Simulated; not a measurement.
## ScInPd, relaxation

Run with:

```bash
dft run input.yaml --threads 2 --pin off --max-ram 2560MiB --backend cpu --events-out ev --progress --plain --runs-dir out
```

Input:

```yaml
crystal:
  lattice:
    - [5.942067, 0.0, 0.0]
    - [0.0, 5.898807, 0.0]
    - [-2.375433, 0.0, 6.745395]
  atoms:
    - { symbol: Sc, position: [0.31761, 0.13482, 0.11322] }
    - { symbol: Sc, position: [0.18239, 0.63482, 0.38678] }
    - { symbol: Sc, position: [0.68239, 0.86518, 0.88678] }
    - { symbol: Sc, position: [0.81761, 0.36518, 0.61322] }
    - { symbol: Pd, position: [0.92589, 0.10156, 0.314] }
    - { symbol: Pd, position: [0.57411, 0.60156, 0.186] }
    - { symbol: Pd, position: [0.07411, 0.89844, 0.686] }
    - { symbol: Pd, position: [0.42589, 0.39844, 0.814] }
    - { symbol: In, position: [0.31759, 0.13233, 0.55401] }
    - { symbol: In, position: [0.18241, 0.63233, 0.94599] }
    - { symbol: In, position: [0.68241, 0.86767, 0.44599] }
    - { symbol: In, position: [0.81759, 0.36767, 0.05401] }
  symmetry: { tolerance: 0.0003 }
kpoints:
  mp_grid: { grid: [4, 4, 4], shift: [0, 0, 0] }
magnetization:
  spin_polarized: false
scf:
  occupations: { method: methfessel_paxton, width: 0.0696 }
  lower_state_search: "off"
hamiltonian:
  pseudopotentials: { kind: paw }
  xc: r2scan
basis:
  ecutwfc: 500
  fft_grid_basis: typed
relax:
  max_steps: 40
  cell: { p_target: 0.0 }
  f_tol: 0.03
output:
  forces: true
  stress: true
  eigenvalues: true
  bader: true
  populations: true
  elf: true
  write_potential: true
  volumetric_format: npy
  dos:
    e_range: [-12, 8]
    de: 0.05
    projected: { site_lists: { In: [In], Pd: [Pd], Sc: [Sc] } }
  write_density: true
checkpoint:
  read: saved_state
```

Origin of the cell: a known structure type with other elements, at an estimated volume, so it need not be a known compound.

The saved state is a converged single point of the same cell.

Excerpt of the output:

```
Pseudopotentials: kind: paw
Pseudopotential: Sc, paw, valence charge 11, recommended cutoff 500 eV (meta_gga), Sc.paw
Pseudopotential: Pd, paw, valence charge 18, recommended cutoff 500 eV (meta_gga), Pd.paw
Pseudopotential: In, paw, valence charge 13, recommended cutoff 500 eV (meta_gga), In.paw
Functional definition: r2SCAN
  exchange = r2scan_x(k0 = k0, k1 = k1, a1 = a1)
  correlation = r2scan_c
Crystal: 12 atoms, lattice volume = 236.434 Å³
Basis set: ecut = 500 eV, 5983 PW (Γ), exchange–correlation on 180×180×216 points (64 copies of the dense FFT grid, shifted against one another)
Bands: 101, of which v1, the nominal top of the filled ones, is band 84 counted from 1 (83 counted from 0)
Symmetry: 4 space group operations
[… 12 lines left out …]
Initial density: read from a saved state, or passed on in memory by an earlier SCF of this step, an earlier step, the calling program or the single point that the run made first
Functional: x = r2scan, c = r2scan; τ floored in thin density (d = 2e-4 eV/Å³)
SCF iter   1: F=—  HF=-58955.634905 eV  Δρ=1.36e-3  dr2=4.01e-3  dr2_τ=1.19e-3
SCF iter   2: F=—  HF=-58955.642962 eV  S|Δr|=    0.00e0  Δρ=8.27e-4  dr2=1.84e-3  dr2_τ=9.61e-5
SCF iter   3: F=—  HF=-58955.643876 eV  S|Δr|=    0.00e0  Δρ=2.75e-4  dr2=3.51e-4  dr2_τ=1.67e-5
SCF iter   4: F=—  HF=-58955.643918 eV  S|Δr|=    0.00e0  Δρ=1.50e-4  dr2=7.27e-5  dr2_τ=5.93e-6
SCF iter   5: F=—  HF=-58955.643713 eV  S|Δr|=    0.00e0  Δρ=5.44e-5  dr2=9.83e-6  dr2_τ=5.22e-7
SCF iter   6: F=—  HF=-58955.643718 eV  S|Δr|=    0.00e0  Δρ=1.81e-5  dr2=1.34e-6  dr2_τ=3.71e-8
SCF iter   7: F=—  HF=-58955.643719 eV  S|Δr|=    0.00e0  Δρ=6.46e-6  dr2=1.72e-7  dr2_τ=5.06e-9
SCF iter   8: F=-58955.643719 eV  HF=-58955.643719 eV  S|Δr|=    0.00e0  Δρ=2.60e-6  dr2=1.67e-8  dr2_τ=1.66e-9
relax step   1: F+E_penalty+E_count = -58955.643719 eV  Δ(F+E_penalty+E_count) = +0.000e0 eV  max|allowed force component| = 3.493e0 eV/Å  Δτ_max = 0.0000 Å  P = +16.008 GPa  Ω = 236.434 Å³ […]
relax step   2: F+E_penalty+E_count = -58958.392770 eV  Δ(F+E_penalty+E_count) = -2.749e0 eV  max|allowed force component| = 4.571e-1 eV/Å  Δτ_max = 0.1781 Å  P = +0.084 GPa  Ω = 255.582 Å³ […]
relax step   3: F+E_penalty+E_count = -58959.339768 eV  Δ(F+E_penalty+E_count) = -9.470e-1 eV  max|allowed force component| = 2.936e-1 eV/Å  Δτ_max = 0.1934 Å  P = -0.545 GPa  Ω = 249.151 Å³ […]
relax step   4: F+E_penalty+E_count = -58959.993054 eV  Δ(F+E_penalty+E_count) = -6.533e-1 eV  max|allowed force component| = 2.706e-1 eV/Å  Δτ_max = 0.1953 Å  P = +0.284 GPa  Ω = 242.933 Å³ […]
relax step   5: F+E_penalty+E_count = -58960.405629 eV  Δ(F+E_penalty+E_count) = -4.126e-1 eV  max|allowed force component| = 1.385e-1 eV/Å  Δτ_max = 0.1354 Å  P = -0.139 GPa  Ω = 244.205 Å³ […]
relax step   6: F+E_penalty+E_count = -58960.519606 eV  Δ(F+E_penalty+E_count) = -1.140e-1 eV  max|allowed force component| = 8.415e-2 eV/Å  Δτ_max = 0.0771 Å  P = +0.274 GPa  Ω = 242.795 Å³ […]
relax step   7: F+E_penalty+E_count = -58960.521556 eV  Δ(F+E_penalty+E_count) = -1.950e-3 eV  max|allowed force component| = 6.272e-2 eV/Å  Δτ_max = 0.0297 Å  P = -0.663 GPa  Ω = 244.589 Å³ […]
relax step   8: F+E_penalty+E_count = -58960.526900 eV  Δ(F+E_penalty+E_count) = -5.344e-3 eV  max|allowed force component| = 3.709e-2 eV/Å  Δτ_max = 0.0101 Å  P = +0.200 GPa  Ω = 242.792 Å³ […]
relax step   9: F+E_penalty+E_count = -58960.527855 eV  Δ(F+E_penalty+E_count) = -9.550e-4 eV  max|allowed force component| = 4.133e-3 eV/Å  Δτ_max = 0.0072 Å  P = +0.001 GPa  Ω = 243.217 Å³ […]
relax step  10: F+E_penalty+E_count = -58960.541443 eV  Δ(F+E_penalty+E_count) = -1.359e-2 eV  max|allowed force component| = 3.937e-3 eV/Å  Δτ_max = 0.0000 Å  P = -0.001 GPa  Ω = 243.217 Å³  stress off target by 5.65e-2 GPa […]
relax step  11: F+E_penalty+E_count = -58960.541565 eV  Δ(F+E_penalty+E_count) = -1.215e-4 eV  max|allowed force component| = 2.096e-3 eV/Å  Δτ_max = 0.0016 Å  P = -0.002 GPa  Ω = 243.177 Å³ […]
relax step  12: F+E_penalty+E_count = -58960.541530 eV  Δ(F+E_penalty+E_count) = +3.463e-5 eV  max|allowed force component| = 2.099e-3 eV/Å  Δτ_max = 0.0000 Å  P = -0.002 GPa  Ω = 243.177 Å³  stress off target by 1.28e-2 GPa […]
SCF 12 converged in 4 iterations: F = -58960.541530 eV  dr2 = 7.06e-11
basis re-selected at this cell: Δ(F+E_penalty+E_count) = +3.463e-5 eV, ΔP = -0.000 GPa vs the last step (what re-selecting the basis moved, of the pressure what is left beyond the Pulay corre […]
SCF converged after 4 iterations
Stability not checked: this state was not tested for a lower state beside it, because cold or Methfessel-Paxton smearing, or corrected tetrahedra, fill the levels in a way that the test cannot read (fill_not_monotonic; […]
Free energy (F): -58960.541530 eV
Harris-Foulkes:  -58960.541530 eV  (|F-HF|=6.55e-11)
Internal energy: -58960.543035 eV  (E = F + TS)
E sigma→0 (E₀):  -58960.541906 eV
Entropy (-TS):   0.001505 eV (0.125 meV/atom)
Fermi energy:    13.345579 eV
--- Per-component energies (eV) ---
  E_band       = -1665.549006
  E_kinetic    = 4084.284492
  E_local      = -17738.294628  (includes V_loc(G=0)·N_el)
  E_nonlocal   = 2654.283534
  E_hartree    = 7128.070119
  E_xc         = -1854.532259
  E_vxc        = -1940.865092  (∫ρ·V_xc dr)
  E_paw        = -35675.915989  (= ΣΔE_a)
  E_vpaw       = -3120.511804  (= ΣTr[D̂ρ^β])
  E_aug_tail   = 0.000482  (compensation charges beyond the density's cutoff)
  E_vtau       = 139.413198  (kinetic-family band-sum trace: ∫τ·v_τ [+ j·A + Jᵃ·Aᵃ] dr)
  E_ewald      = -17559.538655
  E_core_change = 1.099870  (= ΣΔE_core)
  E_smearing   = 0.001505  (= −TS)
  Σ components = -58960.541530   (vs F -58960.541530, Δ=0.00e0)
--- Forces (eV/Å), atoms counted from 1 ---
  atom   1  Sc    -0.001218     0.002099    -0.001519
  atom   2  Sc     0.001218     0.002099     0.001519
  atom   3  Sc     0.001218    -0.002099     0.001519
  atom   4  Sc    -0.001218    -0.002099    -0.001519
  atom   5  Pd     0.000823     0.000970    -0.001398
  atom   6  Pd    -0.000823     0.000970     0.001398
  atom   7  Pd    -0.000823    -0.000970     0.001398
  atom   8  Pd     0.000823    -0.000970    -0.001398
  atom   9  In    -0.000193     0.000542    -0.001381
  atom  10  In     0.000193     0.000542     0.001381
  atom  11  In     0.000193    -0.000542     0.001381
  atom  12  In    -0.000193    -0.000542    -0.001381
  max |Σ_I F_I| component: 0.00e0 eV/Å
--- Stress (GPa, compression-positive) ---
        0.001424      -0.000000      -0.010624
       -0.000000      -0.011018       0.000000
       -0.010624       0.000000       0.002960
  P = ⅓ Tr σ = -0.0022 GPa (-0.022 kbar)
--- Relaxed structure (10 steps of the walk, 10 accepted, 2 SCFs on fresh bases) ---
  F+E_penalty+E_count = -58960.541530 eV   max|allowed force component| = 2.099e-3 eV/Å   (the final SCF, on the basis selected at the relaxed cell)
  cell:  # Å, volume = 243.1772 Å³
    - [6.348119, 0.0, -0.634635]
    - [0.0, 5.835665, 0.0]
    - [-3.258192, 0.0, 6.890014]
  atoms:
    - { symbol: Sc, position: [0.362704, 0.163983, 0.105238] }
    - { symbol: Sc, position: [0.137296, 0.663983, 0.394762] }
    - { symbol: Sc, position: [0.637296, 0.836017, 0.894762] }
    - { symbol: Sc, position: [0.862704, 0.336017, 0.605238] }
    - { symbol: Pd, position: [0.844669, 0.054235, 0.284021] }
    - { symbol: Pd, position: [0.655331, 0.554235, 0.215979] }
    - { symbol: Pd, position: [0.155331, 0.945765, 0.715979] }
    - { symbol: Pd, position: [0.344669, 0.445765, 0.784021] }
    - { symbol: In, position: [0.334834, 0.176924, 0.499292] }
    - { symbol: In, position: [0.165166, 0.676924, 1.000708] }
    - { symbol: In, position: [0.665166, 0.823076, 0.500708] }
    - { symbol: In, position: [0.834834, 0.323076, -0.000708] }
--- Löwdin populations: 12 sites ---
  site symbol       q [e]
     0     Sc     10.4061
     1     Sc     10.4061
     2     Sc     10.4061
     3     Sc     10.4061
     4     Pd     17.3259
     5     Pd     17.3259
     6     Pd     17.3259
     7     Pd     17.3259
     8     In     14.0126
     9     In     14.0126
    10     In     14.0126
    11     In     14.0126
  spilling = 0.006081 (of n_electrons = 168.000000)
--- Bader charges: 12 sites ---
  site symbol  charge [e]  shift [e]
     0     Sc      1.5554     0.0001
     1     Sc      1.5554     0.0001
     2     Sc      1.5554     0.0001
     3     Sc      1.5554     0.0001
     4     Pd     -1.1621     0.0003
     5     Pd     -1.1620     0.0003
     6     Pd     -1.1621     0.0003
     7     Pd     -1.1621     0.0003
     8     In     -0.3933     0.0004
     9     In     -0.3934     0.0004
    10     In     -0.3934     0.0004
    11     In     -0.3933     0.0004
  estimated error of the sums over rays = 7.0e-4 e
```

The starting structure.

Space group P2_1/c (No. 14); the run's cell has a = 5.942 Å, b = 5.899 Å, c = 7.151 Å, α = 90.00°, β = 109.40°, γ = 90.00°. Shortest distances: In–Pd 2.35 Å, Pd–Pd 2.78 Å, Pd–Sc 2.89 Å, In–In 2.97 Å, In–Sc 3.07 Å, Sc–Sc 3.49 Å.

The relaxed structure.

Space group P2_1/c (No. 14); the run's cell has a = 6.380 Å, b = 5.836 Å, c = 7.622 Å, α = 90.00°, β = 121.02°, γ = 90.00°. Shortest distances: In–Pd 2.65 Å, Pd–Sc 2.72 Å, Pd–Pd 2.91 Å, In–In 2.95 Å, In–Sc 3.04 Å, Sc–Sc 3.49 Å.

| Quantity | Value |
| --- | --- |
| Free energy lowered by | 408.2 meV/atom |
| Volume change | 2.85 % |
| Final pressure | 0.00 GPa |
| Relaxation steps listed | 12 |
| Gap on the mesh | none (metal) |

Caveats: the relaxation held the start's symmetry, so the end may be a saddle point.

Time: 11 min on 2 threads of Arm Neoverse V2 (shared host), peak memory 1.6 GiB, from a saved density.
